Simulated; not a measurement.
## Ni₃Pt₂ (C2/m) at 2 levels of theory

One geometry, relaxed with PBE; plane waves with PAW potentials, scalar-relativistic. Collinear spin, ending at 2.8 μB a primitive cell. Gaps are the least over mesh and band path; pressure is positive in compression.

```cif
data_structure
_symmetry_space_group_name_H-M 'C2/m'
_symmetry_Int_Tables_number 12
_cell_length_a 8.2501
_cell_length_b 3.7423
_cell_length_c 5.8495
_cell_angle_alpha 90.000
_cell_angle_beta 134.096
_cell_angle_gamma 90.000
_cell_volume 129.70
loop_
_atom_site_label
_atom_site_type_symbol
_atom_site_symmetry_multiplicity
_atom_site_Wyckoff_symbol
_atom_site_fract_x
_atom_site_fract_y
_atom_site_fract_z
_atom_site_occupancy
Ni1 Ni 2 a 0.00000 0.00000 0.00000 1
Ni2 Ni 4 i 0.19813 0.00000 0.59428 1
Pt1 Pt 4 i 0.09235 0.50000 0.79880 1
```

| level | cutoff (eV) | k mesh | gap (eV) | pressure (GPa) | largest moment (μB) |
| --- | --- | --- | --- | --- | --- |
| PBE | 420 | 12×12×10 | 0 | 0.0 | 0.75 |

Question: What comes out on the same cell with r2SCAN?

Answer:
```csv
level,cutoff (eV),k mesh,gap (eV),pressure (GPa),largest moment (μB)
r2SCAN,500,12×12×10,0,-5.4,0.91
```

The state reached may not be the lowest one. Spin-orbit coupling matters for the bands of heavy elements and is left out.

The cell was found from a structure generator's guess, not taken from experiment.

Time and hardware: 3 of the runs behind this (inputs of 5 atoms) took 2.1 to 5.9 min of wall time each, on 4 threads of Arm Neoverse V1. Among them: PBE cell relaxation, 5.5 min; r2SCAN single point, 5.9 min. The times give a sense of scale, and aren't a controlled comparison. The hosts were shared, so the times are rough. The program was a development build.
